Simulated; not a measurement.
The elements of this relaxed trial crystal are hidden behind letters.

```
lattice vectors (Å)
  -2.0198    2.0198   19.9913
   2.0198   -2.0198   19.9913
   2.0198    2.0198  -19.9913
fractional positions
X 0.0000 0.0000 0.0000
X 0.7500 0.2500 0.5000
Z 0.6069 0.1069 0.5000
Z 0.1431 0.1431 0.0000
Z 0.1792 0.6792 0.5000
Z 0.5708 0.5708 0.0000
Z 0.4656 0.9656 0.5000
Z 0.0344 0.5344 0.5000
Z 0.2844 0.2844 0.0000
Z 0.7156 0.7156 0.0000
Z 0.8569 0.8569 0.0000
Z 0.3208 0.8208 0.5000
Z 0.8931 0.3931 0.5000
Z 0.4292 0.4292 0.0000
```

Level of theory: DFT PBE, scalar-relativistic, plane waves, PAW. The final run on the 14-atom cell used 420 eV, a Γ-centred 10×10×10 mesh, 0.10 eV smearing and no spin polarisation.

```
Space group                                  : I4_1/amd (No. 141)
Conventional cell                            : a = 4.040 Å, c = 39.983 Å
Volume per atom                              : 23.30 Å³
Density                                      : 4.72 g/cm³
Energy over the elements                     : +0.01 eV/atom
Gap on the 10×10×10 mesh of the 14-atom cell : 0.04 eV by band count, less than the smearing, so the run treats it as a metal
```

Energies are uncorrected and count from the elements' standard states at the same level.

Task: X is a p-block element of period 3 and Z is a p-block element of period 4. Which elements are they?

Result: X = Si, Z = Ge, so the formula is SiGe6. Density times volume gives a mean mass of 4.72 × 23.30/1.6605 = 66.2 u per atom, and this set has 66.3 u. Among the elements that the hints allow, noble gases aside, only these give it. Around Si lie 4 Ge at 2.44 Å; around Ge on its first site lie 4 Ge at 2.48 Å; around Ge on its second site lie 4 Ge at 2.48–2.49 Å; 1 more site not described.

A structure relaxed within its symmetry needn't be a true minimum. Small gaps are read on the mesh alone, and bands can cross between its points.

Time and hardware: of two of the runs behind this (PBE cell relaxation; inputs of 14 atoms), the shorter took 5.4 min of wall time and the longer 17 min, on one thread of Arm Neoverse V2. Launch command: `dft run input.yaml --threads 1 --pin off --max-ram 2560MiB --backend cpu --events-out ev --progress --plain --runs-dir out`. The hosts were shared with other jobs. The program was a development build.
